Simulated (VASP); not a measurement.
# Li: training a machine-learned force field on the fly

Li, Im-3m (no. 229), 36 atoms in the cell. PBE, on-the-fly training of a machine-learned force field; PAW potentials Li (PBE set).

Ensemble: NpT.

## Input

INCAR.step1:
```
  GGA = PE
  PREC = Normal
  ENCUT = 260
  EDIFF = 1E-5
  NELM = 60
  ALGO = Fast
  LREAL = Auto
  LASPH = True
  ISMEAR = -1
  SIGMA = 0.05
  ISYM = 0
  LWAVE = False
  LCHARG = False
  IBRION = 0
  NSW = 2500
  POTIM = 1.0
  TEBEG = 122
  TEEND = 530
  MDALGO = 3
  ISIF = 3
  LANGEVIN_GAMMA = 10
  LANGEVIN_GAMMA_L = 10
  PMASS = 100
  RANDOM_SEED = 240258 0 0
  ML_LMLFF = True
  ML_MODE = train
  KPAR = 4
  NCORE = 2
```

INCAR.step2, as INCAR.step1 but for:
```
- NSW = 2500
- TEBEG = 122
- TEEND = 530
+ NSW = 1250
+ TEBEG = 862
+ TEEND = 862
```

INCAR.step3, as INCAR.step2 but for:
```
- NSW = 1250
- TEEND = 862
+ NSW = 2500
+ TEEND = 431
```

INCAR.step4:
```
  GGA = PE
  PREC = Normal
  ENCUT = 260
  EDIFF = 1E-5
  NELM = 60
  ALGO = Fast
  LREAL = Auto
  LASPH = True
  ISMEAR = -1
  SIGMA = 0.05
  ISYM = 0
  LWAVE = False
  LCHARG = False
  ML_LMLFF = True
  ML_MODE = refit
  KPAR = 4
  NCORE = 2
```

KPOINTS:
```
k-points
0
Monkhorst-Pack
  2 2 2
```

ICONST:
```
LA 1 2 0
LA 1 3 0
LA 2 3 0
LR 1 0
LR 2 0
LR 3 0
S 1 0 0 0 0 0 0
S 0 1 0 0 0 0 0
S 0 0 1 0 0 0 0
S 0 0 0 1 -1 0 0
S 0 0 0 1.3333333 0 -1 0
```

POSCAR.step1:
```
Li
1.0
   -5.2639500000      5.2639500000      5.2639500000
    5.2639500000     -5.2639500000      5.2639500000
    7.0186000000      7.0186000000     -7.0186000000
Li
36
Direct
    0.0000000000      0.0000000000      0.0000000000
    0.0000000000      0.0000000000      0.2500000000
    0.0000000000      0.0000000000      0.5000000000
    0.0000000000      0.0000000000      0.7500000000
    0.0000000000      0.3333333333      0.0000000000
    0.0000000000      0.3333333333      0.2500000000
    0.0000000000      0.3333333333      0.5000000000
    0.0000000000      0.3333333333      0.7500000000
    0.0000000000      0.6666666667      0.0000000000
    0.0000000000      0.6666666667      0.2500000000
    0.0000000000      0.6666666667      0.5000000000
    0.0000000000      0.6666666667      0.7500000000
    0.3333333333      0.0000000000      0.0000000000
    0.3333333333      0.0000000000      0.2500000000
    0.3333333333      0.0000000000      0.5000000000
    0.3333333333      0.0000000000      0.7500000000
    0.3333333333      0.3333333333      0.0000000000
    0.3333333333      0.3333333333      0.2500000000
    0.3333333333      0.3333333333      0.5000000000
    0.3333333333      0.3333333333      0.7500000000
    0.3333333333      0.6666666667      0.0000000000
    0.3333333333      0.6666666667      0.2500000000
    0.3333333333      0.6666666667      0.5000000000
    0.3333333333      0.6666666667      0.7500000000
    0.6666666667      0.0000000000      0.0000000000
    0.6666666667      0.0000000000      0.2500000000
    0.6666666667      0.0000000000      0.5000000000
    0.6666666667      0.0000000000      0.7500000000
    0.6666666667      0.3333333333      0.0000000000
    0.6666666667      0.3333333333      0.2500000000
    0.6666666667      0.3333333333      0.5000000000
    0.6666666667      0.3333333333      0.7500000000
    0.6666666667      0.6666666667      0.0000000000
    0.6666666667      0.6666666667      0.2500000000
    0.6666666667      0.6666666667      0.5000000000
    0.6666666667      0.6666666667      0.7500000000
```

Commands (each step's output is kept before the next begins):
```
cat potpaw_PBE.64/Li/POTCAR > POTCAR
cp INCAR.step1 INCAR
cp POSCAR.step1 POSCAR
mpirun -np 8 vasp_std > vasp.out
cp ML_ABN ../ML_AB1
cp ML_ABN ML_AB
cp INCAR.step2 INCAR
mpirun -np 8 vasp_std > vasp.out
cp ML_ABN ../ML_AB1
cp CONTCAR POSCAR
cp ML_ABN ML_AB
cp INCAR.step3 INCAR
mpirun -np 8 vasp_std > vasp.out
cp ML_ABN ../ML_AB1
cp ML_FFN ../ML_FFB
cp ML_ABN ML_AB
cp INCAR.step4 INCAR
mpirun -np 8 vasp_std > vasp.out
cp ML_FFN ../ML_FF
```

## Result

- Force error on the training data (eV/Å): 0.0144
- Energy error on the training data (eV/atom): 0.00103
- Steps with first-principles forces: 152
- Steps in all: 6250

Stages of the training:

| From (K) | To (K) | Steps | With first-principles forces | Force error (eV/Å) |
|---|---|---|---|---|
| 122 | 530 | 2500 | 25 | 0.0128 |
| 862 | 862 | 1250 | 80 | 0.0149 |
| 862 | 431 | 2500 | 47 | 0.0142 |

ICONST holds the cell's shape from the second stage on; the first runs without it.

The force field was trained in 6250 steps, 152 of them with a first-principles calculation.

VASP 6.6.1 took 697 s on 8 cores (Intel Xeon Platinum 8488C (Sapphire Rapids)), a shared host.
